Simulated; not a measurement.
Computed with DFT PBE, scalar-relativistic, plane waves, PAW. All cells share a 420 eV cutoff and Γ-centred k meshes spaced about 0.3 Å⁻¹ or finer (0.25 for metals, 2π included). No spin polarisation.

A search over trial structures of Li3GeN gave this relaxed cell.

```yaml
crystal:
  lattice:
    - [1.84137, 1.06312, 5.40316]
    - [-1.84137, 1.06312, 5.40316]
    - [0.00000, -2.12623, 5.40316]
  atoms:
    - { symbol: Li, position: [0.34557, 0.34557, 0.34557] }
    - { symbol: Li, position: [0.63778, 0.63778, 0.63778] }
    - { symbol: Li, position: [0.86760, 0.86760, 0.86760] }
    - { symbol: Ge, position: [0.10462, 0.10462, 0.10462] }
    - { symbol: N, position: [0.98643, 0.98643, 0.98643] }
```

Wave vectors count in units of this cell's reciprocal vectors.

Question: Does it survive phonon and random-displacement tests?

Answer: No. The phonons on a 2×2×2 q mesh of the computed 5-atom cell go imaginary, to 78i cm⁻¹ at q = (0.00, -0.50, -0.50). (Phonon run: 12×12×12 k mesh, Gaussian smearing of 0.10 eV.) With atoms moved at random and symmetry off, it falls by 17 meV/atom into Cm (No. 8). Conventional cell: a = 10.984 Å, b = 3.752 Å, c = 6.191 Å, β = 97.7°. Li on its first site is surrounded by 3 N at 2.21–2.33 Å, 3 Li at 2.28–2.29 Å and 3 Ge at 2.65–2.74 Å; Li on its second site is surrounded by 3 N at 2.09–2.12 Å, 3 Li at 2.13–2.24 Å and 1 Ge at 2.58 Å; around Ge on its first site lie 1 N at 1.94 Å, 3 Li at 2.53–2.58 Å, 4 Li at 2.74–2.88 Å and 2 Ge at 2.76 Å; N on its first site is surrounded by 1 Ge at 1.96 Å, 1 Li at 1.96 Å and 6 Li at 2.12–2.21 Å; 6 more sites not described.

```cif
data_structure
_symmetry_space_group_name_H-M 'Cm'
_symmetry_Int_Tables_number 8
_cell_length_a 10.9839
_cell_length_b 3.7522
_cell_length_c 6.1912
_cell_angle_alpha 90.000
_cell_angle_beta 97.728
_cell_angle_gamma 90.000
_cell_volume 252.85
loop_
_atom_site_label
_atom_site_type_symbol
_atom_site_symmetry_multiplicity
_atom_site_Wyckoff_symbol
_atom_site_fract_x
_atom_site_fract_y
_atom_site_fract_z
_atom_site_occupancy
Li1 Li 2 a 0.06084 0.50000 0.19261 1
Li2 Li 2 a 0.46311 0.50000 0.65257 1
Li3 Li 2 a 0.47179 0.50000 0.31105 1
Li4 Li 2 a 0.45661 0.00000 0.84701 1
Li5 Li 2 a 0.29568 0.00000 0.41459 1
Li6 Li 2 a 0.31221 0.50000 0.98220 1
Ge1 Ge 2 a 0.15601 0.00000 0.94083 1
Ge2 Ge 2 a 0.14906 0.50000 0.61188 1
N1 N 2 a 0.47445 0.00000 0.49591 1
N2 N 2 a 0.48626 0.50000 0.99335 1
```

Phonons of metals hang on the k mesh and the smearing.

Wall times, where recorded: PBE cell relaxation (2 runs, 5 to 10 atoms), 92 s to 6.8 min each on one thread; PBE phonon run, 11 min on 3 threads. They ran on Intel Xeon 6975P-C (Granite Rapids). Launch command of the longest: `dft run input.yaml --threads 3 --pin off --max-ram 7680MiB --backend cpu --events-out ev --progress --plain --runs-dir out`. Each time covers all that its run computed. The hosts were shared with other jobs. The program was a development build.
